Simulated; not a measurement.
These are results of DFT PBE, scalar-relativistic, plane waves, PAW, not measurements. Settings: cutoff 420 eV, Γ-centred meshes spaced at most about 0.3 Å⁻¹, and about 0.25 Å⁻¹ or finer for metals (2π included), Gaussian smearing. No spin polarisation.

These are static total energies at zero pressure.

Two relaxed structures of ScGa3P2:

A.

Space group Cmmm (No. 65). a = 3.847 Å, b = 15.101 Å, c = 3.836 Å, α = 90.00°, β = 90.00°, γ = 90.00°
| atom | site | symmetry | x | y | z |
| --- | --- | --- | --- | --- | --- |
| Sc | 2a | mmm | 0.0000 | 0.0000 | 0.0000 |
| Ga | 2c | mmm | 0.5000 | 0.0000 | 0.5000 |
| Ga | 4i | m2m | 0.5000 | 0.1782 | 0.0000 |
| P | 4j | m2m | 0.5000 | 0.3738 | 0.5000 |

B.

Space group Pmmm (No. 47). a = 3.784 Å, b = 3.866 Å, c = 7.478 Å, α = 90.00°, β = 90.00°, γ = 90.00°
```csv
atom,site,symmetry,x,y,z
Sc,1d,mmm,0.5000,0.0000,0.5000
Ga,1g,mmm,0.0000,0.5000,0.5000
Ga,2t,mm2,0.5000,0.5000,0.1699
P,2q,mm2,0.0000,0.0000,0.7646
```

Question: Which would you expect to be lower, and how large is the difference?

Answer: B is lower, by 64 meV/atom. A has space group Cmmm (No. 65), 18.6 Å³/atom and no gap on its mesh; B has space group Pmmm (No. 47), 18.2 Å³/atom and no gap. Counting P atoms around Ga and Sc (those within 1.25 times the shortest such distance or 1.15 times the sum of covalent radii; the shortest distance is added where it is long for a bond; a slash parts the counts of unlike sites), A has Sc 4, Ga 4 from 2.7 Å/4+2 from 2.8 Å and B has Sc 4, Ga 4 from 2.7 Å/4 from 2.8 Å. In A, Sc has 4 P at 2.70 Å and 4 Ga at 2.72 Å; around Ga on a site of symmetry mmm lie 4 P at 2.71 Å and 4 Sc at 2.72 Å; P has 2 Sc at 2.70 Å and 6 Ga at 2.71–2.83 Å; 1 more site not described. In B, around Sc lie 4 Ga at 2.70 Å, 4 P at 2.74 Å and 4 Ga at 3.14 Å; Ga on a site of symmetry mmm has 4 Sc at 2.70 Å, 4 P at 2.77 Å and 4 Ga at 3.11 Å; around P lie 2 Sc at 2.74 Å and 6 Ga at 2.75–2.77 Å; 1 more site not described. Origin: A, invented; B, invented, then shaken at random and relaxed again. Shaken at random and relaxed again, A falls into B, 64 meV/atom lower, so it is a saddle point or a shallow minimum.

Cells without such a test can be saddle points.
